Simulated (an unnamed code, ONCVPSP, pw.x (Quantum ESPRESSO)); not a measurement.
# pw.x on bcc Si: one setting changed

Potential: optimised norm-conserving Vanderbilt (ONCV), ONCVPSP 4.0.1.1 (patched build), PBE; core [Ne], reference 3s2 3p2; waves: 3s: rc 1.80 bohr, ncon 5, nbas 8, qcut 4.1 1/bohr, 1 projector; 3p: rc 2.10 bohr, ncon 5, nbas 8, qcut 4.2 1/bohr, 3 projectors, debl 1.6 Ha; d scattering state at 0.33 Ha: rc 1.90 bohr, ncon 4, nbas 8, qcut 5.4 1/bohr, 3 projectors, debl 0.9 Ha; local part: polynomial inside 1.30 bohr (lpopt 5, dvloc0 1 Ha); core correction: Teter function fitted to the true core (icmod 2), fcfact 0.6.

The reference run (k-mesh 15³, cutoffs 50/200 Ry, Fermi–Dirac 0.01 Ry, mixing_beta 0.4, conv_thr 1e-9, no spin) gives 0.00 GPa at 14.593 Å³/atom, where all-electron LAPW gives 0.35 GPa. This run, with its own iteration cap, changes mixing_ndim to 2.

```
&control
  calculation='scf', prefix='x', pseudo_dir='./', outdir='./tmp', tstress=.true., disk_io='none'
/
&system
  ibrav=0, nat=1, ntyp=1, ecutwfc=50, ecutrho=200, nbnd=9,
  occupations='smearing', smearing='fd', degauss=0.01
/
&electrons
  conv_thr=1e-09, mixing_beta=0.4, electron_maxstep=70, mixing_ndim=2
/
ATOMIC_SPECIES
Si 1.0 Si.UPF
CELL_PARAMETERS angstrom
  -1.53943562 1.53943562 1.53943562
  1.53943562 -1.53943562 1.53943562
  1.53943562 1.53943562 -1.53943562
ATOMIC_POSITIONS crystal
Si 0.0000 0.0000 0.0000
K_POINTS automatic
15 15 15 0 0 0
```

```bash
pw.x < Si.scf.in > Si.scf.out
```

Question: How does the run end?

Answer: It converges in 5 iterations; the free energy moves by +0.0 meV/atom and the pressure by +0.00 GPa. The result is that of the reference run.

```
Message from routine setup:
     using ibrav=0 with symmetry is DISCOURAGED, use correct ibrav instead
     lattice parameter (alat)  =       5.0387  a.u.
     unit-cell volume          =      98.4784 (a.u.)^3
     number of electrons       =         4.00
     number of Kohn-Sham states=            9
     kinetic-energy cutoff     =      50.0000  Ry
     charge density cutoff     =     200.0000  Ry
     scf convergence threshold =      1.0E-09
     Exchange-correlation= PBE
     number of k points=   120  Fermi-Dirac smearing, width (Ry)=  0.0100
     iteration #  1     ecut=    50.00 Ry     beta= 0.40
     total energy              =     -10.33074690 Ry
     estimated scf accuracy    <       0.00356116 Ry
     iteration #  2     ecut=    50.00 Ry     beta= 0.40
     total energy              =     -10.33041313 Ry
     estimated scf accuracy    <       0.00104011 Ry
     iteration #  3     ecut=    50.00 Ry     beta= 0.40
     total energy              =     -10.33048763 Ry
     estimated scf accuracy    <       0.00000584 Ry
     iteration #  4     ecut=    50.00 Ry     beta= 0.40
     total energy              =     -10.33048844 Ry
     estimated scf accuracy    <       0.00000003 Ry
     iteration #  5     ecut=    50.00 Ry     beta= 0.40
     the Fermi energy is    10.4580 ev
!    total energy              =     -10.33048846 Ry
     estimated scf accuracy    <          2.5E-10 Ry
     smearing contrib. (-TS)   =      -0.00186694 Ry
     The total energy is F=E-TS. E is the sum of the following terms:
     one-electron contribution =       4.69559342 Ry
     hartree contribution      =       0.02991202 Ry
     xc contribution           =      -5.04630645 Ry
     ewald contribution        =     -10.00782050 Ry
     convergence has been achieved in   5 iterations
          total   stress  (Ry/bohr**3)                   (kbar)     P=        0.04
     Message from routine punch:
     Nothing written, as per user request (disk_io='none')
```

The run took about 6.1 s on one core of a shared host (Neoverse-V2, 96 threads, 742 GiB, load 65).

The version of Quantum ESPRESSO was 7.5.
